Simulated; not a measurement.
The elements of this relaxed trial crystal are hidden behind letters.

```
lattice vectors (Å)
   3.0847    0.0000    0.0000
   0.0000    3.0847    0.0000
   0.0000    0.0000    8.6891
fractional positions
X 0.0000 0.0000 0.0000
Z 0.0000 0.0000 0.5000
Z 0.5000 0.5000 0.2626
Z 0.5000 0.5000 0.7374
Q 0.0000 0.0000 0.7417
Q 0.5000 0.5000 0.5000
Q 0.0000 0.0000 0.2583
Q 0.5000 0.5000 0.0000
```

Computed with an electronic-structure code, DFT PBE, scalar-relativistic, plane waves, PAW. The final run on the 8-atom cell used 420 eV, a Γ-centred 12×12×6 mesh, 0.10 eV smearing and no spin polarisation.

| Property | Result |
| --- | --- |
| Space group | P4/mmm (No. 123) |
| Conventional cell | a = 3.085 Å, c = 8.689 Å |
| Volume per atom | 10.33 Å³ |
| Density | 5.84 g/cm³ |
| Energy over the elements | −1.67 eV/atom |
| Gap on the 12×12×6 mesh of the 8-atom cell | 0 eV (a metal) |

Energies are uncorrected and count from the elements' standard states at the same level.

Question: X is a d-block element of period 5, Z is a d-block element of period 4 and Q is a p-block element of period 2. Which elements are they?

Answer: X = Zr, Z = Ti, Q = N, so the formula is ZrTi3N4. Density times volume gives a mean mass of 5.84 × 10.33/1.6605 = 36.3 u per atom, and this set has 36.4 u. Around Zr lie 6 N at 2.18–2.24 Å, 4 Zr at 3.08 Å and 8 Ti at 3.16 Å; Ti on a site of symmetry 4/mmm has 6 N at 2.10–2.18 Å; N on a site of symmetry 4mm is surrounded by 5 Ti at 2.10–2.18 Å and 1 Zr at 2.24 Å; 3 more sites not described. Other sets within the hints have nearly the same mass, so mass alone doesn't settle it; this one was computed.

Symmetry constrained the relaxation, so the result can be a saddle point.

Wall-clock times with 8 atoms in the input, where recorded: PBE single point, 10 s; PBE cell relaxation (2 runs), 50 s each. They ran on one thread of AMD EPYC 9R45 (Zen 5). Launch command: `dft run input.yaml --threads 1 --pin off --max-ram 2560MiB --backend cpu --events-out ev --progress --plain --runs-dir out`. This isn't a like-for-like benchmark. The hosts were shared with other jobs. The program was a development build.
